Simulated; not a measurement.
All numbers below come from an electronic-structure code, DFT PBE, scalar-relativistic, plane waves, PAW. All cells share a 420 eV cutoff and Γ-centred k meshes spaced at most about 0.3 Å⁻¹ (about 0.25 or finer for metals, 2π included). No spin polarisation.

These are static total energies at zero pressure.

Compare these two cells of In2Te2S, each relaxed at this level.

A.

```yaml
crystal:
  lattice:
    - [4.67164, 0.00000, 0.00000]
    - [-2.33582, 4.04576, 0.00000]
    - [0.00000, 0.00000, 7.99321]
  atoms:
    - { symbol: In, position: [0.00000, 0.00000, 0.72695] }
    - { symbol: In, position: [0.00000, 0.00000, 0.27305] }
    - { symbol: Te, position: [0.66667, 0.33333, 0.50000] }
    - { symbol: Te, position: [0.33333, 0.66667, 0.00000] }
    - { symbol: S, position: [0.66667, 0.33333, 0.00000] }
```

B.

```yaml
crystal:
  lattice:
    - [-2.98153, 2.98153, 4.13507]
    - [2.98153, -2.98153, 4.13507]
    - [2.98153, 2.98153, -4.13507]
  atoms:
    - { symbol: In, position: [0.31462, 0.31462, 0.00000] }
    - { symbol: In, position: [0.68538, 0.68538, 0.00000] }
    - { symbol: Te, position: [0.75000, 0.25000, 0.50000] }
    - { symbol: Te, position: [0.25000, 0.75000, 0.50000] }
    - { symbol: S, position: [0.00000, 0.00000, 0.00000] }
```

Task: Which would you expect to be lower, and how large is the difference?

Result: A is lower, by 33 meV/atom. A has space group P-6m2 (No. 187), 30.2 Å³/atom and no gap on its mesh; B has space group I4/mmm (No. 139), 29.4 Å³/atom and no gap. Counting S or Te atoms around In (for each partner element, those within 1.25 times its shortest distance or 1.15 times the sum of covalent radii, where it is the nearest in units of that sum or under 1.3), A has In 6 and B has In 5. In A, In is surrounded by 3 Te at 3.25 Å, 3 S at 3.47 Å, 3 Te at 3.47 Å and 1 In at 3.63 Å; around Te on its first site lie 6 In at 3.25 Å; around S lie 3 Te at 2.70 Å and 6 In at 3.47 Å; 1 more site not described. In B, around In lie 1 S at 2.60 Å, 4 Te at 3.03 Å and 1 In at 3.07 Å; Te is surrounded by 4 In at 3.03 Å; S has 2 In at 2.60 Å. Both come from invented guesses. The lowest form computed isn't among them: it has space group P-3m1 (No. 164), 31.1 Å³/atom and lies 278 meV/atom below the best shown.

Spin–orbit coupling, which can matter for Te, is left out. The zero gap of P-6m2 may come from the functional, which often closes small gaps. Cells relaxed within their symmetry can be saddle points. Some types were kept out of the candidates beforehand, so the set may lack a known form.
